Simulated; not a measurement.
Theory: DFT PBE, scalar-relativistic, plane waves, PAW. Several structures of Tl3ReTe4 were relaxed, and the powder pattern of one of them was computed from 10° to 70° in 2θ (λ = 1.5406 Å; lines under 1 % are left out).

Cu Kα1 powder pattern (kinematic, no thermal factors).
2θ (°) (relative intensity): 10.25 (21), 14.21 (15), 19.70 (21), 20.59 (17), 22.26 (4), 22.86 (3), 28.34 (20), 28.65 (96), 29.74 (9), 30.05 (100), 31.10 (7), 31.54 (4), 32.69 (20), 33.67 (1), 34.75 (18), 35.15 (11), 36.45 (7), 37.09 (13), 39.31 (25), 40.02 (16), 41.20 (6), 41.43 (1), 41.55 (68), 41.89 (5), 42.46 (31), 43.13 (3), 43.57 (5), 45.42 (12), 46.69 (5), 50.16 (18), 50.65 (2), 51.25 (1), 51.64 (9), 52.22 (2), 53.08 (4), 53.27 (3), 54.12 (3), 54.22 (14), 54.41 (5), 55.24 (2), 57.17 (1), 58.26 (3), 58.62 (2), 58.79 (1), 59.05 (18), 59.32 (4), 59.41 (12), 60.21 (3), 60.64 (7), 61.17 (3), 61.77 (6), 62.03 (10), 62.21 (6), 62.47 (22), 63.07 (2), 63.84 (2), 64.00 (2), 64.09 (1), 64.77 (6), 65.77 (3), 65.85 (3), 66.02 (6), 67.11 (2), 67.27 (11), 67.52 (4), 67.76 (1), 68.59 (1), 69.49 (7)

Problem. Which structure gives it?
A.

Space group Pmm2 (No. 25). a = 3.380 Å, b = 9.004 Å, c = 8.620 Å, α = 90.00°, β = 90.00°, γ = 90.00°
```
atom  site  symmetry       x       y       z
  Tl    1a       mm2  0.0000  0.0000  0.2609
  Tl    1b       mm2  0.0000  0.5000  0.7086
  Tl    1d       mm2  0.5000  0.5000  0.3149
  Re    1c       mm2  0.5000  0.0000  0.7867
  Te    2g       m.. 0.0000  0.1894  0.9272
  Te    2h       m.. 0.5000  0.1995  0.5372
```

B.

Space group P-3m1 (No. 164). a = 4.670 Å, b = 4.670 Å, c = 13.421 Å, α = 90.00°, β = 90.00°, γ = 120.00°
```
atom  site  symmetry       x       y       z
  Tl    1b      -3m. 0.0000  0.0000  0.5000
  Tl    2c       3m. 0.0000  0.0000  0.2164
  Re    1a      -3m. 0.0000  0.0000  0.0000
  Te    2d       3m. 0.3333  0.6667  0.9398
  Te    2d       3m. 0.3333  0.6667  0.3321
```

C.

Space group P-43m (No. 215). a = 7.098 Å, b = 7.098 Å, c = 7.098 Å, α = 90.00°, β = 90.00°, γ = 90.00°
```
atom  site  symmetry       x       y       z
  Tl    3c     -42.m  0.0000  0.5000  0.5000
  Re    1a      -43m  0.0000  0.0000  0.0000
  Te    4e       .3m  0.7933  0.7933  0.7933
```

Solution. A. Its strongest line, at 2θ = 30.05°, has d = λ/(2 sin θ) = 2.971 Å and is the (1 1 1) reflection of the conventional Pmm2 cell with a = 3.380 Å, b = 9.004 Å, c = 8.620 Å. The others have their strongest lines at 38.5° (B); 21.7° (C).

The cells needn't be stable.
